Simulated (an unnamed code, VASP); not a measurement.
Fe in VASP and in the unnamed code

The input POSCAR:

```
Fe
1.0
    1.3615014672      0.7860632386      1.7581465187
   -1.3615014672      0.7860632386      1.7581465187
    0.0000000000     -1.5721264772      1.7581465187
Fe
1
Direct
    0.0000000000      0.0000000000      0.0000000000
```

Contents of INCAR.step1:

```
SYSTEM = Fe
PREC     = Accurate       ! precision mode
ENCUT    = 600            ! plane-wave cutoff, eV
ISMEAR   = 0              ! smearing method
SIGMA    = 0.1            ! smearing width, eV
LREAL    = .False.        ! projectors in reciprocal space
LASPH    = .True.         ! aspherical terms in the spheres
NELM     = 150            ! most SCF steps
ISPIN    = 2              ! spin polarisation
MAGMOM   = 2.98           ! initial moments
LMAXMIX  = 4              ! l up to which the mixer works
GGA      = PE             ! functional
ALGO     = Normal         ! electronic algorithm
EDIFF    = 1E-4           ! SCF threshold, eV
LWAVE    = .True.         ! write WAVECAR
LCHARG   = .False.        ! write CHGCAR
```

The input INCAR.step2:

```
SYSTEM = Fe
PREC     = Accurate       ! precision mode
ENCUT    = 600            ! plane-wave cutoff, eV
EDIFF    = 1E-7           ! SCF threshold, eV
ISMEAR   = 0              ! smearing method
SIGMA    = 0.1            ! smearing width, eV
LREAL    = .False.        ! projectors in reciprocal space
LASPH    = .True.         ! aspherical terms in the spheres
NELM     = 150            ! most SCF steps
ALGO     = Normal         ! electronic algorithm
ISIF     = 3              ! what is computed and relaxed
LWAVE    = .False.        ! write WAVECAR
LCHARG   = .False.        ! write CHGCAR
ISPIN    = 2              ! spin polarisation
MAGMOM   = 2.98           ! initial moments
LORBIT   = 11             ! projections on sites
LMAXMIX  = 4              ! l up to which the mixer works
METAGGA  = R2SCAN         ! meta-GGA
LMIXTAU  = .True.       
IBRION   = 2              ! ionic algorithm
NSW      = 90             ! ionic steps
EDIFFG   = -0.04          ! ionic threshold
ISTART   = 1
```

The input KPOINTS:

```
Automatic mesh
0
Gamma
  9 9 9
  0 0 0
```

Input for the unnamed code:

```yaml
crystal:
  lattice:
    - [1.3615014672, 0.7860632386, 1.7581465187]
    - [-1.3615014672, 0.7860632386, 1.7581465187]
    - [0.0, -1.5721264772, 1.7581465187]
  atoms:
    - { symbol: Fe, position: [0.0, 0.0, 0.0], spin: 2.98 }
basis:
  ecutwfc: 500
kpoints:
  mp_grid: { grid: [9, 9, 9] }
hamiltonian:
  xc: r2scan
scf:
  occupations: { method: gaussian, width: 0.1 }
  lower_state_search: "off"
output:
  forces: true
  stress: true
  eigenvalues: true
  populations: true
magnetization:
  spin_polarized: true
relax:
  adjacent_minimum: "off"
  f_tol: 0.04
  max_steps: 70
  cell: { stress_tol: 0.4 }
```

Alike in both runs: task relaxation of cell and atoms; functional r2SCAN; k mesh 9 × 9 × 9; occupations gaussian, width 0.1 eV; collinear spin.

|  | VASP | unnamed code |
| --- | --- | --- |
| version | VASP 6.6.1 | unnamed code |
| potentials or method | VASP PAW PBE potentials, release 64 (Fe) | scalar-relativistic, plane waves, PAW |
| plane-wave cutoff (eV) | 600 | 500 |
| valence electrons in the cell | 8 | 16 |

VASP gave:

- gap on the k mesh at the Fermi level, each at its own relaxed structure (eV): none
- net moment per atom (μB): 2.86
- size of the moment on the site where the two differ most (μB): 2.91
- relaxed volume (Å³/atom): 12.20
- relaxed cell length with the largest relative difference (Å): 2.584
- energy change over the relaxation (meV/atom): -189

Q: Estimate the unnamed code's values.

A: gap on the k mesh at the Fermi level, each at its own relaxed structure (eV): none; net moment per atom (μB): 2.86; size of the moment on the site where the two differ most (μB): 2.98; relaxed volume (Å³/atom): 12.23; relaxed cell length with the largest relative difference (Å): 2.586; energy change over the relaxation (meV/atom): -198.

Site moments also hang on the region over which each program counts them. A gap of «none» marks a metal or a gap that the smearing closes. The two sets of potentials don't hold the same shells in valence.

Caveats: the PAW data sets were made with another functional, which shifts forces and pressure a little (VASP).
